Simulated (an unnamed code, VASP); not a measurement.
**Two plane-wave programs on Te2Pt**

```
CELL_PARAMETERS angstrom
4.05300 0.00000 0.00000
-2.02650 3.51000 0.00000
0.00000 0.00000 32.00000
ATOMIC_POSITIONS crystal
Pt 0.00000 0.00000 0.50000
Te 0.33333 0.66667 0.54402
Te 0.66667 0.33333 0.45598
```

Alike in both runs: task single point; functional PBE; dispersion D3(BJ); k mesh 9 × 9 × 1; occupations gaussian, width 0.02 eV; no spin polarisation.

```csv
,VASP,unnamed code
version,VASP 6.6.1,unnamed code
potentials or method,"VASP PAW PBE potentials, release 64 (Pt, Te)","scalar-relativistic, plane waves, PAW"
plane-wave cutoff (eV),520,420
valence electrons in the cell,22,50
```

|  | VASP | unnamed code | unnamed code less VASP |
| --- | --- | --- | --- |
| gap on the k mesh at the Fermi level (eV) | 0.72 | 0.73 | +0.013 |
| least direct gap on the mesh (eV) | 1.03 | 1.05 | +0.017 |
| rms of the force components (eV/Å) | 0.205 | 0.196 | -0.0092 |

Atom by atom the forces differ by 0.009 eV/Å (rms over components). The functional is the same, so the differences come from potentials, cutoffs and numerics. The two sets of potentials don't hold the same shells in valence.

Caveats: spin-orbit coupling is left out, which moves the levels of the heavy elements. PBE gaps usually lie below the measured ones, often by a third to a half.

Cost of the runs:

- unnamed code: 8.8 s of wall time on 1 thread of an Arm Neoverse V2, started by `dft run input.yaml --threads 1 --pin off --max-ram 3072MiB --backend cpu --events-out ev --progress --plain --runs-dir out`.

Each time is that of a single run on a host shared with other jobs, which can slow it. A time includes anything else that the run computed. The unnamed code was a development build.
